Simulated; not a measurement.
**LaZn (CsCl-type structure)**

The computed numbers are results of r²SCAN, scalar-relativistic (no spin polarisation) in a plane-wave PAW code at 500 eV, 10×10×10 k-mesh, Gaussian smearing of 0.05 eV. The datasets are the program's generated set soft_2.

```yaml
crystal:
  lattice:
    - [3.75441, 0.00000, 0.00000]
    - [0.00000, 3.75441, 0.00000]
    - [0.00000, 0.00000, 3.75441]
  atoms:
    - { symbol: La, position: [0.00000, 0.00000, 0.00000] }
    - { symbol: Zn, position: [0.50000, 0.50000, 0.50000] }
```

The start was a prototype's sites filled with these elements; the Crystallography Open Database holds the compound in this structure.

Cell and atoms are those of this level's equilibrium.

The cell has space group Pm-3m (read at 0.01 Å). In it the stress is 0.00, 0.00, 0.00, 0.00, 0.00, 0.00 GPa and the largest force component 0.000 eV/Å. Each change below starts from this cell, without further relaxation. Stress is in GPa, positive in compression, in the order xx, yy, zz, yz, xz, xy; energies are counted from the cell above and are free energies with the smearing's entropy, which match forces and stress in a metal.

Problem. One atom was moved along a Cartesian axis, and these forces appeared. Which atom, and about how far?
```tsv
atom	Fx (eV/Å)	Fy	Fz
La1	-0.109	0.000	0.000
Zn2	0.109	0.000	0.000
```

Solution. Atom 1 (La) is moved by 0.05 Å along x; the energy changes by 2.7 meV per cell. Moving the other atom the opposite way is the same thing.

Problem. A single strain component, atoms carried along, gave the stress 0.37, 0.76, 0.37, 0.00, 0.00, 0.00. Which component, and about how large?

Solution. An engineering strain of -1 % in yy; the energy changes by 1.3 meV per cell.

Problem. All atoms and the cell are disturbed at random:
```xyz
2
Lattice="3.7172 -0.0231 -0.0141 -0.0231 3.7522 0.0224 -0.0141 0.0224 3.7188" Properties=species:S:1:pos:R:3 pbc="T T T"
La    0.0033    0.0150   -0.0083
Zn    1.8367    1.8607    1.8719
```
Give the energy change, the stress and the forces.

Solution. 7.3 meV per cell; stress 1.19, 0.83, 1.17, -0.46, 0.28, 0.46 GPa.
| atom | Fx (eV/Å) | Fy | Fz |
| --- | --- | --- | --- |
| La1 | -0.019 | -0.074 | 0.043 |
| Zn2 | 0.019 | 0.074 | -0.043 |

These numbers lack spin–orbit coupling.

Run times: 4 timed runs behind this (r2SCAN single point; inputs of 2 atoms) needed 16 s to 1.7 min of wall time each, on 2 threads of Arm Neoverse N1. Launch command: `dft run input.yaml --threads 2 --pin off --max-ram 2662MiB --backend cpu --events-out ev --progress --plain --runs-dir out`. The hosts were shared, so the times are rough. The program was a development build.
